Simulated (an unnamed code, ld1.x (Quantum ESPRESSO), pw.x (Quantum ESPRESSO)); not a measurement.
## From atom to crystal: PAW potential for K

* Element: K
* Generator: ld1.x (Quantum ESPRESSO) 7.5
* Type: PAW
* Functional: PBE
* Relativity: scalar-relativistic
* Frozen core: [Ne]
* Valence charge: 9
* Reference configuration: 3s2 3p6 3d1 4s0 4p0
* Partial waves: 3s (bound): rcut 2.05, rcutus 2.40 bohr; 4s (bound, empty): rcut 2.05, rcutus 2.40 bohr; 3p (bound): rcut 2.00, rcutus 2.10 bohr; 4p (bound, empty): rcut 2.00, rcutus 2.10 bohr; 3d (bound): rcut 3.90, rcutus 4.25 bohr; 3d channel at 3.15 Ry: rcut 3.90, rcutus 4.25 bohr
* Local potential: all-electron potential smoothed inside 2.10 bohr (lloc = -1)
* Core correction: a·sin(br)/r model core, default radius (core density twice the valence density)
* Augmentation charge: PSQ, inside the norm-conserving radii

Crystal test: fcc K in pw.x 7.5, no spin, 9³ k-points, Fermi–Dirac smearing 0.01 Ry, cutoffs 40/320 Ry. The lattice is a test structure that the element need not adopt, and mesh and smearing are coarse.

pw.x input:

```
&control
  calculation='scf', prefix='x', pseudo_dir='./', outdir='./tmp', tstress=.true., disk_io='none'
/
&system
  ibrav=0, nat=1, ntyp=1, ecutwfc=40, ecutrho=320, nbnd=12,
  occupations='smearing', smearing='fd', degauss=0.01
/
&electrons
  conv_thr=1e-09, mixing_beta=0.4, electron_maxstep=70
/
ATOMIC_SPECIES
K 1.0 K.UPF
CELL_PARAMETERS angstrom
  0.00000000 3.33975484 3.33975484
  3.33975484 0.00000000 3.33975484
  3.33975484 3.33975484 0.00000000
ATOMIC_POSITIONS crystal
K 0.0000 0.0000 0.0000
K_POINTS automatic
9 9 9 0 0 0
```

```bash
pw.x < K.scf.in > K.scf.out
```

Task: How does the run end?

Result: Failed (cdiaghg: S matrix not positive definite). The atomic test gives a lowest overlap eigenvalue of -0.04 in the s channel. The ghost test of this file was not conclusive. Its overlap operator is not positive definite. The log shows:

```
Message from routine setup:
     using ibrav=0 with symmetry is DISCOURAGED, use correct ibrav instead
     lattice parameter (alat)  =       8.9254  a.u.
     unit-cell volume          =     502.7712 (a.u.)^3
     number of electrons       =         9.00
     number of Kohn-Sham states=           12
     kinetic-energy cutoff     =      40.0000  Ry
     charge density cutoff     =     320.0000  Ry
     scf convergence threshold =      1.0E-09
     Exchange-correlation= SLA  PW   PBX  PBC
     number of k points=    35  Fermi-Dirac smearing, width (Ry)=  0.0100
     iteration #  1     ecut=    40.00 Ry     beta= 0.40
     total energy              =    -113.01991806 Ry
     estimated scf accuracy    <       0.10572591 Ry
     iteration #  2     ecut=    40.00 Ry     beta= 0.40
     total energy              =    -113.01489725 Ry
     estimated scf accuracy    <       0.01849612 Ry
     iteration #  3     ecut=    40.00 Ry     beta= 0.40
     Error in routine cdiaghg (46):
     S matrix not positive definite
```
